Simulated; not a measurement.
# Relaxing chromium (dhcp)

Computed with an electronic-structure code, DFT, PBE, plane waves (420 eV) with PAW, scalar-relativistic.

k-point mesh 14×14×4, Fermi-Dirac smearing 0.05 eV, starting moments 1.50 ×2, -1.50 ×2 μB. Cell and atoms relax.

Starting structure:

```cif
data_structure
_symmetry_space_group_name_H-M 'P 1'
_symmetry_Int_Tables_number 1
_cell_length_a 2.5693
_cell_length_b 2.5693
_cell_length_c 8.3912
_cell_angle_alpha 90.000
_cell_angle_beta 90.000
_cell_angle_gamma 120.000
_cell_volume 47.97
loop_
_atom_site_label
_atom_site_type_symbol
_atom_site_fract_x
_atom_site_fract_y
_atom_site_fract_z
_atom_site_occupancy
Cr1 Cr 0.00000 0.00000 0.00000 1
Cr2 Cr 0.00000 0.00000 0.50000 1
Cr3 Cr 0.33333 0.66667 0.25000 1
Cr4 Cr 0.66667 0.33333 0.75000 1
```

The pressure at the start is -2.2 GPa. By how much does the volume change?

From 11.99 to 11.90 Å³ per atom, -0.8 %. The final cell has a = 2.497 Å, c = 8.813 Å (c/a = 3.529).

How much energy does the relaxation gain?

24.8 meV per atom.

Path of the relaxation (the plane waves are chosen anew near the end, which can shift the energy a little):

```tsv
step	E − E(final) (meV/atom)	V (Å³/atom)	P (GPa)	max force (eV/Å)
0	24.84	11.993	-2.25	0.000
1	18.16	11.890	-0.26	0.000
2	8.62	11.757	2.55	0.000
3	2.24	11.717	3.71	0.000
4	0.26	11.885	0.17	0.000
5	0.26	11.894	0.00	0.000
6	0.00	11.894	0.10	0.000
7	0.00	11.899	0.00	0.000
8	0.00	11.899	0.00	0.000
```

Which magnetic state does it end in?

non-magnetic.

The PBE relaxation behind this (4 atoms in its input) took 6.3 min of wall time on one thread of Intel Xeon Platinum 8259CL (Skylake/Cascade Lake). Command: `dft run input.yaml --threads 1 --pin off --max-ram 3584MiB --backend cpu --events-out ev --progress --plain --runs-dir out`. The host was shared with other jobs. The program was a development build.
